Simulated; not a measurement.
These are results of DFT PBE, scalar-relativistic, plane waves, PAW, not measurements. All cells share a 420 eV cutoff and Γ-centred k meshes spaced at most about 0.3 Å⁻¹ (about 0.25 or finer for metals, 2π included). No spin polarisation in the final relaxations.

Temperature and zero-point effects are left out. All come from trial cells, and lower structures may exist.

Question: Order these relaxed structures of SnPtSe3 by energy, lowest first, with the energy over the lowest of them.
A.

```xyz
5
Lattice="5.0089 0.0000 0.0000 0.0000 5.0089 0.0000 0.0000 0.0000 5.0089" Properties=species:S:1:pos:R:3 pbc="T T T"
Sn    0.0000    0.0000    0.0000
Pt    2.5044    2.5044    2.5044
Se    2.5044    2.5044    0.0000
Se    0.0000    2.5044    2.5044
Se    2.5044    0.0000    2.5044
```

B.

```xyz
5
Lattice="5.6864 0.0000 0.0000 -2.8432 4.9246 0.0000 0.0000 0.0000 5.1518" Properties=species:S:1:pos:R:3 pbc="T T T"
Sn    0.0000    0.0000    2.5759
Pt    0.0000    0.0000    0.0000
Se    2.8432    0.0000    0.0000
Se   -1.4216    2.4623    0.0000
Se    1.4216    2.4623    0.0000
```

C.

```xyz
5
Lattice="2.8095 -4.3290 0.0000 2.8095 4.3290 0.0000 0.0000 0.0000 5.1650" Properties=species:S:1:pos:R:3 pbc="T T T"
Sn    2.8095    0.0000    0.0000
Pt    0.0000    0.0000    2.5825
Se    0.0000    0.0000    0.0000
Se    1.4047    2.1645    2.5825
Se    1.4047   -2.1645    2.5825
```

D.

```xyz
10
Lattice="5.6417 0.0000 0.0000 -2.8208 4.8858 0.0000 0.0000 0.0000 10.2905" Properties=species:S:1:pos:R:3 pbc="T T T"
Sn    0.0000    0.0000    0.0000
Sn    0.0000    0.0000    5.1452
Pt    0.0000    3.2572    7.7178
Pt    2.8208    1.6286    2.5726
Se    0.0000    1.6405    2.5726
Se    4.2210    0.8202    7.7178
Se    1.4001    4.0656    2.5726
Se    2.8208    3.2453    7.7178
Se   -1.4001    4.0656    2.5726
Se    1.4207    0.8202    7.7178
```

Answer: C (0 meV/atom), A (69 meV/atom), B (212 meV/atom), D (227 meV/atom). Forms: C Cmmm; A cubic perovskite type, Pm-3m; B P6/mmm; D P6_3/mmc. Counting Se atoms around Pt and Sn (those within 1.25 times the shortest such distance or 1.15 times the sum of covalent radii; the shortest distance is added where it is long for a bond): C has Sn 2, Pt 6; A has Sn 12 from 3.5 Å, Pt 6; B has Sn 12 from 3.8 Å, Pt 6; D has Sn 6, Pt 6. Even the lowest lies +0.11 eV/atom against the elements.

Spin–orbit coupling, which can matter for Pt, is left out. A magnetic state wasn't ruled out in cells without spin, among them Pm-3m. Cells relaxed within their symmetry can be saddle points. Some types were kept out of the candidates beforehand, so the set may lack a known form.

Time and hardware: 4 of the runs behind this (PBE cell relaxation; inputs of 5 to 10 atoms) took 48 s to 9.7 min of wall time each, on one thread of Intel Xeon Platinum 8259CL (Skylake/Cascade Lake). Launch command: `dft run input.yaml --threads 1 --pin off --max-ram 2560MiB --backend cpu --events-out ev --progress --plain --runs-dir out`. The hosts were shared with other jobs. The program was a development build.
